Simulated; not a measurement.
**KVF₃, single run**

Input:

```yaml
crystal:
  lattice:
    - [4.14076064, 0.0, 0.0]
    - [0.0, 4.14076064, 0.0]
    - [0.0, 0.0, 4.14076064]
  atoms:
    - { symbol: V, position: [0.0, 0.0, 0.0], spin: 2.3 }
    - { symbol: F, position: [0.5, 0.0, 0.0] }
    - { symbol: F, position: [0.0, 0.5, 0.0] }
    - { symbol: F, position: [0.0, 0.0, 0.5] }
    - { symbol: K, position: [0.5, 0.5, 0.5] }
kpoints:
  mp_grid: { grid: [4, 4, 4], shift: [0, 0, 0] }
magnetization:
  spin_polarized: true
scf:
  occupations: { method: fermi_dirac, width: 0.0122 }
  eigensolver: { kind: davidson }
  mixing: { preconditioner: none }
hamiltonian:
  pseudopotentials: { kind: paw }
  xc: rpbe
  hubbard:
    projectors: all-electron-ortho-atomic
    sites: [{ species: V, l: d, u_eff: 4.66 }]
basis:
  ecutwfc: 420
  precision: f64
output:
  forces: true
  stress: true
  eigenvalues: true
```

Run with:

```bash
dft run input.yaml --threads 1 --pin off --max-ram 2560MiB --backend cpu --events-out ev --progress --plain --runs-dir out
```

Origin of the cell: a known structure type with other elements, at an estimated volume, so it need not be a known compound.

Output (shortened):

```
V: projections on atomic orbitals take those of the free atom [Ne] 3s2 3p6 3d3 4s2, of charge +0.00 (hamiltonian.pseudopotentials.projection_atoms); the dataset's partial waves leave at most […]
F: projections on atomic orbitals take those of the free atom [He] 2s2 2p5, of charge +0.00 (hamiltonian.pseudopotentials.projection_atoms); the dataset's partial waves leave at most 1.6e-8 o […]
K: projections on atomic orbitals take those of the free atom [Ne] 3s2 3p6 4s1, of charge +0.00 (hamiltonian.pseudopotentials.projection_atoms); the dataset's partial waves leave at most 2.3e […]
Pseudopotentials: kind: paw
Pseudopotential: V, paw, valence charge 13, recommended cutoff 420 eV (normal), V.paw
Pseudopotential: F, paw, valence charge 7, recommended cutoff 420 eV (normal), F.paw
Pseudopotential: K, paw, valence charge 9, recommended cutoff 420 eV (normal), K.paw
Functional definition: RPBE
  exchange = rpbe_x(kappa = kappa, mu = beta*pi^2/3)
  correlation = pbe_c(beta = beta)
davidson cushion auto → off  (block headroom 5 ≥ Hubbard manifold empty extent 4; pin scf.eigensolver.cushion to override)
Crystal: 5 atoms, lattice volume = 70.997 Å³
[… 16 lines left out …]
Initial density: superposition of atomic densities (chi_scale 0.1, normalization cell, long waves kept (reshape's long-wave potential 0.00 eV rms))
Starting moments: Σ|m| = 2.3 μB on 1 of 5 sites
Functional: x = rpbe, c = pbe(β = 0.066725)
SCF iter   1: F=—  HF=-6899.723357 eV  Δρ=1.83e-1  dr2=5.33e1  dr2_m=1.82e0  M=3.007 μB ∫|m|=3.869 μB
SCF iter   2: F=—  HF=-6892.615938 eV  Δρ=8.07e-2  dr2=5.01e0  dr2_m=8.00e-1  M=2.969 μB ∫|m|=3.065 μB  defer=4
SCF iter   3: F=—  HF=-6892.592976 eV  Δρ=3.79e-2  dr2=7.46e-1  dr2_m=2.37e-1  M=3.000 μB ∫|m|=3.116 μB  defer=7
SCF iter   4: F=—  HF=-6893.292527 eV  Δρ=1.37e-2  dr2=1.94e-1  dr2_m=7.93e-3  M=3.000 μB ∫|m|=3.119 μB  defer=8
SCF iter   5: F=—  HF=-6893.540615 eV  Δρ=6.92e-3  dr2=5.46e-2  dr2_m=2.10e-3  M=3.000 μB ∫|m|=3.087 μB  defer=2
SCF iter   6: F=—  HF=-6893.687913 eV  Δρ=5.25e-3  dr2=3.28e-2  dr2_m=1.43e-3  M=3.000 μB ∫|m|=3.079 μB  defer=1
SCF iter   7: F=—  HF=-6893.754922 eV  Δρ=1.98e-3  dr2=1.62e-3  dr2_m=6.43e-4  M=3.000 μB ∫|m|=3.075 μB  defer=8
SCF iter   8: F=—  HF=-6893.828890 eV  Δρ=3.13e-3  dr2=1.13e-2  dr2_m=4.66e-4  M=3.000 μB ∫|m|=3.061 μB
SCF iter   9: F=—  HF=-6893.831477 eV  Δρ=4.82e-4  dr2=3.13e-5  dr2_m=9.56e-5  M=3.000 μB ∫|m|=3.057 μB
SCF iter  10: F=—  HF=-6893.831556 eV  Δρ=1.40e-4  dr2=1.17e-5  dr2_m=6.40e-6  M=3.000 μB ∫|m|=3.055 μB
SCF iter  11: F=—  HF=-6893.831556 eV  Δρ=5.99e-5  dr2=1.94e-6  dr2_m=7.53e-7  M=3.000 μB ∫|m|=3.055 μB
SCF iter  12: F=—  HF=-6893.831556 eV  Δρ=1.91e-5  dr2=1.09e-7  dr2_m=1.06e-7  M=3.000 μB ∫|m|=3.055 μB
SCF iter  13: F=-6893.831556 eV  HF=-6893.831556 eV  Δρ=2.76e-6  dr2=2.18e-9  dr2_m=2.98e-9  M=3.000 μB ∫|m|=3.055 μB
an SCF along what the orbitals of the run's state read of its open shells (or to have them read: on a GPU, or by another smearing), with 40 of the crystal's symmetry operations given up (18 k […]
SCF converged after 13 iterations
Magnetization: 3.0000 μB (23.0000 up, 20.0000 down)
Absolute magnetization: 3.0565 μB (∫|ρ↑−ρ↓|, with the PAW one-centre terms)
Spin contamination: 0.0039 ħ² per cell (⟨S²⟩ above its minimum at these occupations)
Per-site moments (μB) at R_I (Å): [(2.262137, 0.854032), (0.016185, 0.854032), (0.016185, 0.854032), (0.016185, 0.854032), (0.003217, 1.207783)]
Free energy (F): -6893.831556 eV
Harris-Foulkes:  -6893.831556 eV  (|F-HF|=2.83e-10)
Internal energy: -6893.831556 eV  (E = F + TS)
E sigma→0 (E₀):  -6893.831556 eV
Fermi energy:    8.643881 eV
--- Per-component energies (eV) ---
  E_band       = -410.292426
  E_kinetic    = 1214.551210
  E_local      = -3700.772959  (includes V_loc(G=0)·N_el)
  E_nonlocal   = 190.923770
  E_hartree    = 1479.356782
  E_xc         = -507.838663
  E_vxc        = -637.981159  (∫ρ·V_xc dr)
  E_hubbard    = 1.029149  (on-site DFT+U / exact-exchange correction)
  E_vhub       = -6.019284  (the Hubbard potential's part of the band-sum identity)
  E_paw        = -2514.348251  (= ΣΔE_a)
  E_vpaw       = -429.712107  (= ΣTr[D̂ρ^β])
  E_aug_tail   = 0.006444  (compensation charges beyond the density's cutoff)
  E_ewald      = -3056.569454
  E_core_change = -0.169584  (= ΣΔE_core)
  E_smearing   = -0.000000  (= −TS)
  Σ components = -6893.831556   (vs F -6893.831556, Δ=0.00e0)
--- Forces (eV/Å), atoms counted from 1 ---
  atom   1  V     -0.000000     0.000000     0.000000
  atom   2  F     -0.000000    -0.000000     0.000000
  atom   3  F      0.000000     0.000000     0.000000
  atom   4  F      0.000000    -0.000000     0.000000
  atom   5  K      0.000000    -0.000000    -0.000000
  max |Σ_I F_I| component: 0.0 eV/Å
--- Stress (GPa, compression-positive) ---
        9.066872       0.000000       0.000000
        0.000000       9.066872       0.000000
        0.000000       0.000000       9.066872
  P = ⅓ Tr σ = 9.0669 GPa (90.669 kbar)
Occupation matrices written to <dir>
```

Caveats: forces of this functional can be a tenth off on datasets made under PBE; one start, so the magnetic state may not be the lowest.

It ran for 9.2 s on 1 thread of Arm Neoverse V1, with other jobs on the host, peak memory 0.43 GiB, from the program's own first density.
